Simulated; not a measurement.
The calculation used DFT PBE, scalar-relativistic, plane waves, PAW. All cells share a 420 eV cutoff and Γ-centred k meshes spaced at most about 0.3 Å⁻¹ (about 0.25 or finer for metals, 2π included). No spin polarisation.

Temperature and zero-point effects are left out.

Two relaxed structures of InGe2O2:

A. Space group I4/mmm (No. 139), tetragonal, a = 4.401 Å, c = 10.204 Å. In has 2 O at 2.80 Å; Ge has 4 O at 2.21 Å; O is surrounded by 4 Ge at 2.21 Å and 1 In at 2.80 Å.

B. Space group P4/mmm (No. 123), tetragonal, a = 3.169 Å, c = 9.586 Å. Around In lie 4 O at 2.24 Å; Ge is surrounded by 1 Ge at 2.41 Å and 4 O at 2.54 Å; around O on its first site lie 4 In at 2.24 Å; O on its second site has 8 Ge at 2.54 Å and 4 O at 3.17 Å.

Problem. Which would you expect to be lower, and how large is the difference?

Solution. A is lower, by 159 meV/atom. A has space group I4/mmm (No. 139), 19.8 Å³/atom and no gap on its mesh; B has space group P4/mmm (No. 123), 19.3 Å³/atom and no gap. Counting O atoms around Ge and In (those within 1.25 times the shortest such distance or 1.15 times the sum of covalent radii, 1.27 where that leaves under three; the shortest distance is added where it exceeds 1.18 times the sum of covalent radii), A has In 2 from 2.8 Å, Ge 4 from 2.2 Å and B has In 4, Ge 4 from 2.5 Å. B holds Ge–Ge pairs (shortest 2.41 Å); in A the shortest Ge–Ge distance is 3.11 Å. Both come from invented guesses. The lowest form computed isn't among them: it has space group P-3m1 (No. 164), 19.4 Å³/atom and lies 0.33 eV/atom below the best shown.

No dispersion correction is applied, so the spacing and binding between layers, chains or molecules are poorly described (P4/mmm), and this can change margins and order among such cells. In I4/mmm, P4/mmm an odd number of electrons in the primitive cell allows no gap without spin; a larger cell or a magnetic state could open one. Cells relaxed within their symmetry can be saddle points. Some types were kept out of the candidates beforehand, so the set may lack a known form.
